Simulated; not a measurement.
## TaTi3N4: competing structures

The calculation used DFT PBE, scalar-relativistic, plane waves, PAW. All cells share a 420 eV cutoff and Γ-centred k meshes spaced at most about 0.3 Å⁻¹ (about 0.25 or finer for metals, 2π included). Spin is collinear in cells that carry moments; the others ran without spin or lost their moments.

Formation energies are uncorrected and refer to the elements' standard structures at the same level (N₂ as a molecule).

These are static total energies at zero pressure. Only the structures computed here compete, so a lower one can exist. The k mesh leaves some 4 meV/atom of noise in the energy of each metallic cell. Spin–orbit coupling, which can matter for Ta, is left out. Another magnetic order may lie lower.

Invented guesses were relaxed alike, and ends that match in structure, energy and magnetic state were merged. ΔE counts from the first row. Coordination counts N atoms around Ta and Ti (those within 1.25 times the shortest such distance or 1.15 times the sum of covalent radii, 1.27 where that leaves under three). The ends were matched against large subsets of the Crystallography Open Database and the Materials Project, so a missing match doesn't prove that a structure is unreported.

```tsv
#	reached from	type and space group	atoms	Å³/atom	coordination	ΔE (meV/atom)	gap on mesh (eV)	moments	in databases	checks
1	Ti and Ta ordered on rock salt sites	Pm-3m (No. 221)	8	9.9	Ta 6, Ti 6	0	0.00	none	no match	no imaginary mode at Γ (other wave vectors untested)
2	Ti and Ta ordered on nickel arsenide sites	P-3m1 (No. 164)	8	10.2	Ta 6, Ti 6	194	0.00	none	no match	-
3	Ti and Ta ordered on tungsten carbide sites	P-6m2 (No. 187)	8	10.2	Ta 6, Ti 6	200	0.00	parallel, 0.3 μB	no match	-
4	Ti and Ta ordered on tungsten carbide sites	P-6m2 (No. 187)	8	10.2	Ta 6, Ti 6	227	0.00	parallel, 0.2 μB	no match	-
```

The lowest: Space group Pm-3m (No. 221), cubic, a = 4.297 Å. Ti is surrounded by 6 N at 2.15 Å, 4 Ta at 3.04 Å and 8 Ti at 3.04 Å; Ta is surrounded by 6 N at 2.15 Å and 12 Ti at 3.04 Å; N on a site of symmetry 4/mmm has 2 Ta at 2.15 Å and 4 Ti at 2.15 Å; around N on a site of symmetry m-3m lie 6 Ti at 2.15 Å. Its energy over the elements is −1.52 eV/atom. It lies below the elements, which doesn't yet make it stable against other compounds or structures. An observed structure of this formula, if there is one, may be missing.

```cif
data_structure
_symmetry_space_group_name_H-M 'Pm-3m'
_symmetry_Int_Tables_number 221
_cell_length_a 4.2966
_cell_length_b 4.2966
_cell_length_c 4.2966
_cell_angle_alpha 90.000
_cell_angle_beta 90.000
_cell_angle_gamma 90.000
_cell_volume 79.32
loop_
_atom_site_label
_atom_site_type_symbol
_atom_site_symmetry_multiplicity
_atom_site_Wyckoff_symbol
_atom_site_fract_x
_atom_site_fract_y
_atom_site_fract_z
_atom_site_occupancy
Ti1 Ti 3 d 0.00000 0.00000 0.50000 1
Ta1 Ta 1 b 0.50000 0.50000 0.50000 1
N1 N 3 c 0.50000 0.50000 0.00000 1
N2 N 1 a 0.00000 0.00000 0.00000 1
```

The second: Space group P-3m1 (No. 164), trigonal, a = 2.954 Å, c = 10.766 Å. Ti on a site of symmetry 3m is surrounded by 6 N at 2.15–2.17 Å, 1 Ti at 2.60 Å and 1 Ta at 2.79 Å; Ti on a site of symmetry -3m has 6 N at 2.14 Å and 2 Ti at 2.60 Å; around Ta lie 6 N at 2.24 Å, 2 Ti at 2.79 Å and 6 Ta at 2.95 Å; N on its first site is surrounded by 3 Ti at 2.17 Å and 3 Ta at 2.24 Å; 1 more site not described. Counting N atoms around Ta and Ti, the first and the second both have Ta 6, Ti 6. Cells relaxed within their symmetry can be saddle points. Some types were kept out of the candidates beforehand, so the set may lack a known form.
